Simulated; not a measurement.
# SnPO: rattling a relaxed structure

The structure comes from a generated guess, relaxed at this level; another structure or a mixture of phases may lie lower.

Theory: DFT PBE+D3(BJ), scalar-relativistic, plane waves, PAW. Cutoff 420 eV; k points 18×18×8 on the computed 3-atom cell (Γ-centred); Gaussian smearing, width 0.10 eV; no spin polarisation.

The cell below (3 atoms, space group P3m1 (No. 156)) is relaxed within its symmetry.

```yaml
crystal:
  lattice:
    - [3.28743, 0.00000, 0.00000]
    - [-1.64371, 2.84700, 0.00000]
    - [0.00000, 0.00000, 5.69128]
  atoms:
    - { symbol: Sn, position: [0.66667, 0.33333, 0.84719] }
    - { symbol: P, position: [0.33333, 0.66667, 0.52179] }
    - { symbol: O, position: [0.00000, 0.00000, 0.02961] }
```

For the test a repeat of it with 6 atoms (edges 3.29, 5.69, 5.69 Å) was strained at random (σ = 1.5 % a component), the atoms were moved at random (σ = 0.10 Å), and all was relaxed again on a coarse 6×4×4 mesh (in the run’s order of axes) with 0.20 eV smearing, with no symmetry imposed.

An odd number of electrons in the primitive cell allows no gap without spin; a larger cell or a magnetic state could open one. The cell is a metal run without spin; a magnetic state may lie lower.

**Question.** Does it come back?

**Answer.** It returns, within 1 meV/atom of the unmoved cell on that mesh and with the same symmetry when read at 0.1 Å (P1 at 0.01 Å, so small strains and shifts remain). So it is stable against the distortions that fit this cell and that this random move excites. Modes that don't fit the cell aren't tested.

Wall times, where recorded: PBE+D3(BJ) single point (6 atoms), 11 s; PBE+D3(BJ) cell relaxation (2 runs, 3 to 6 atoms), 1.8 to 2.4 min each. They ran on one thread of Arm Neoverse V2. Launch command: `dft run input.yaml --threads 1 --pin off --max-ram 2048MiB --backend cpu --events-out ev --progress --plain --runs-dir out`. The times give a sense of scale, and aren't a controlled comparison. The hosts were shared, and the program was a development build.
